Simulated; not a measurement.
# Al3Cu2: from a guess to a relaxed structure, part 2 of 2

The task: take a trial cell of Al3Cu2 to zero force and stress.

DFT PBE, scalar-relativistic, plane waves, PAW. The steps go on from the part before.

### 4 Final relaxation

The end of the coarse run is made exact in the group found at a tolerance of 0.06 Å and reduced to its primitive cell.

input.yaml reads:

```yaml
crystal:
  lattice:
    - [4.5158860285, 0.0, 0.0]
    - [0.0, 4.5158860285, 0.0]
    - [0.0, 0.0, 4.5158860285]
  atoms:
    - { symbol: Al, position: [0.5, 0.0, 0.0] }
    - { symbol: Al, position: [0.0, 0.5, 0.0] }
    - { symbol: Al, position: [0.0, 0.0, 0.5] }
    - { symbol: Cu, position: [0.5, 0.5, 0.5] }
    - { symbol: Cu, position: [0.0, 0.0, 0.0] }
basis:
  ecutwfc: 420
kpoints:
  mp_grid: { grid: [8, 8, 8] }
hamiltonian:
  xc: pbe
scf:
  occupations: { method: gaussian, width: 0.1 }
output:
  forces: true
  stress: true
  eigenvalues: true
  write_density: true
  write_potential: true
  elf: true
  volumetric_format: npy
relax:
  adjacent_minimum: "off"
  f_tol: 0.01
  max_steps: 80
  cell: { stress_tol: 0.05 }
```

Run with:

```console
dft run input.yaml --threads 1 --pin off --max-ram 2048MiB --backend cpu --events-out ev --progress --plain --runs-dir out
```

Log (excerpt; [...] marks lines left out):

```text
Warning: RAYON_NUM_THREADS=1 ignored (pool sized by the plan → 1); use --threads N
[...]
Pseudopotentials: kind: paw
Pseudopotential: Al, paw, valence charge 3, recommended cutoff 420 eV (normal), Al.paw
Pseudopotential: Cu, paw, valence charge 19, recommended cutoff 420 eV (normal), Cu.paw
Functional definition: PBE
[...]
Crystal: 5 atoms, lattice volume = 92.093 Å³
[...]
  cell:  # Å, volume = 92.0545 Å³
    - [4.51524910185063, -4.00647657905263e-36, 0.0]
    - [-4.00647657905263e-36, 4.51524910185063, 0.0]
    - [0.0, 0.0, 4.51524910185063]
  atoms:
    - { symbol: Al, position: [0.5, 2.7765551056070153e-39, -8.676734705021927e-39] }
    - { symbol: Al, position: [-1.1800359198829857e-38, 0.5, -5.206040823013156e-39] }
    - { symbol: Al, position: [-1.180035919882982e-38, 2.776555105607016e-39, 0.5] }
    - { symbol: Cu, position: [0.5, 0.5, 0.5] }
    - { symbol: Cu, position: [1.7700538798244727e-38, 7.982595928620173e-39, 3.4706938820087704e-39] }
```

It took 35 s on 1 thread of Arm Neoverse N1, shared host; peak memory 0.42 GiB.

The steps of the relaxation:

| step | energy from step 1 (eV/cell) | largest force component (eV/Å) | pressure (GPa) | volume (Å³) |
| --- | --- | --- | --- | --- |
| 1 | 0.0000 | 0.0000 | -0.05 | 92.09 |
| 2 | 0.0000 | 0.0000 | -0.02 | 92.05 |
| 3 | 0.0000 | 0.0000 | -0.02 | 92.05 |

Step 1 is the start. Step 3 repeats the geometry before it on a plane-wave basis chosen anew for that cell, so its energy need not be comparable with the rows above.

|  | before | after | change |
| --- | --- | --- | --- |
| a (Å) | 4.516 | 4.515 | 0.0 % |
| b (Å) | 4.516 | 4.515 | 0.0 % |
| c (Å) | 4.516 | 4.515 | 0.0 % |
| volume (Å³/atom) | 18.42 | 18.41 | 0.0 % |
| shortest distance (Å) | 2.258 | 2.258 | 0.0 % |
| space group (0.01 Å) | Pm-3m | Pm-3m | same |

Forces and stress were held to the start's 48 operations: a distortion of lower symmetry was not tested.

Density in a lattice plane of the grid's cell (edges 4.52 and 4.52 Å, at 0.000 of the third edge), which holds Al and Cu.

Ten even steps from '0' (0.03 e/Å³) to '9' (69.69 e/Å³):
```
641000000000000000000014
110000000000000000000001
000000000000000000000000
000000000000000000000000
000000000000000000000000
000000000000000000000000
000000000000000000000000
000000000000000000000000
000000000000000000000000
000000000000000000000000
000000000000000000000000
000000000000000000000000
000000000000000000000000
000000000000000000000000
000000000000000000000000
000000000000000000000000
000000000000000000000000
110000000000000000000001
641000000000000000000014
962000000000000000000026
```
Columns run along the first of these edges and rows up along the second, over one cell in 24 and 20 even steps from the bottom left corner. Atoms in the plane (fractional): Al at (0.50, 1.00), Al at (1.00, 0.50), Cu at (0.00, 0.00).

ELF in the same plane.

Ten even steps from ' ' (0.05) to '@' (0.96):
```
%%##==::..::++****::  ..::..  ::****++::..::==##
==--::....::++****==..      ..==****++::....::--
::......::--++****++--::..::--++****++--::......
::::::::--==++******++==--==++******++==--::::::
++==++++++++++++++++==========++++++++++++++++==
########****++====--------------====++****######
====********++==--::::::::::::::--==++********==
    ..--++++==--::::..........::::--==++++--..  
::..  ..--====--::..............::--====--..  ..
==::    ::--==--::......  ......::--==--::    ::
::..  ..--====--::..............::--====--..  ..
    ..--++++==--::::..........::::--==++++--..  
====********++==--::::::::::::::--==++********==
########****++====--------------====++****######
++==++++++++++++++++==========++++++++++++++++==
::::::::--==++******++==--==++******++==--::::::
::......::--++****++--::..::--++****++--::......
==--::....::++****==..      ..==****++::....::--
%%##==::..::++****::  ..::..  ::****++::..::==##
@@%%++::..::++**++..  ::==::  ..++**++::..::++%%
```
Columns run along the first of these edges and rows up along the second, over one cell in 24 and 20 even steps from the bottom left corner. Atoms in the plane (fractional): Al at (0.50, 1.00), Al at (1.00, 0.50), Cu at (0.00, 0.00).

Both are smooth fields of the valence electrons: close to the nuclei they are not physical.

Outside the cores ELF peaks at 0.73 on the Al–Cu line, 0.9 Å from Al.

### 5 A further run, with the input changed

input.yaml: that of step 4 with these lines changed.

```diff
@@ -13,2 +13,3 @@
   ecutwfc: 420
+  ecutrho_ratio: 0
 kpoints:
@@ -19,10 +20,7 @@
   occupations: { method: gaussian, width: 0.1 }
+  max_iter: 50
 output:
   forces: true
+  eigenvalues: true
   stress: true
-  eigenvalues: true
-  write_density: true
-  write_potential: true
-  elf: true
-  volumetric_format: npy
 relax:
```

Run with:

```console
dft run input.yaml --threads 1 --pin off --max-ram 2048MiB --backend cpu --events-out ev --progress --plain --runs-dir out
```

Log:

```text
Error: invalid value for `basis.ecutrho_ratio`: must be in [1, 1024]; got 0
```

Wall time 0.07 s (1 thread of Arm Neoverse N1, shared host); peak memory 0.08 GiB.

### 6 Diagnosis

The run ended at the input check. Its message: «invalid value for `basis.ecutrho_ratio`: must be in [1, 1024]; got 0»

In the input, basis.ecutrho_ratio is 0. The number typed is not permitted for that setting.

Fix: delete basis.ecutrho_ratio (the default then holds).

### 7 What came out

This closing draws on all 2 parts. Changes of volume or cell count from the first structure of part 1.

| quantity | value |
| --- | --- |
| symmetry at the end (tolerance 0.05 Å) | space group Pm-3m (No. 221) |
| conventional cell | a = 4.515 Å, b = 4.515 Å, c = 4.515 Å, α = 90.00°, β = 90.00°, γ = 90.00° |
| volume | 18.41 Å³/atom |
| energy over the elements | +0.40 eV/atom |
| gap on the mesh | none (metal) |

In words: The space group Pm-3m (No. 221) is kept, and the volume per atom grows by 26.7 % from the first guess. With a positive formation energy it can't be a ground state. No finished test with a distortion of lower symmetry is shown, so the end may be a saddle point.
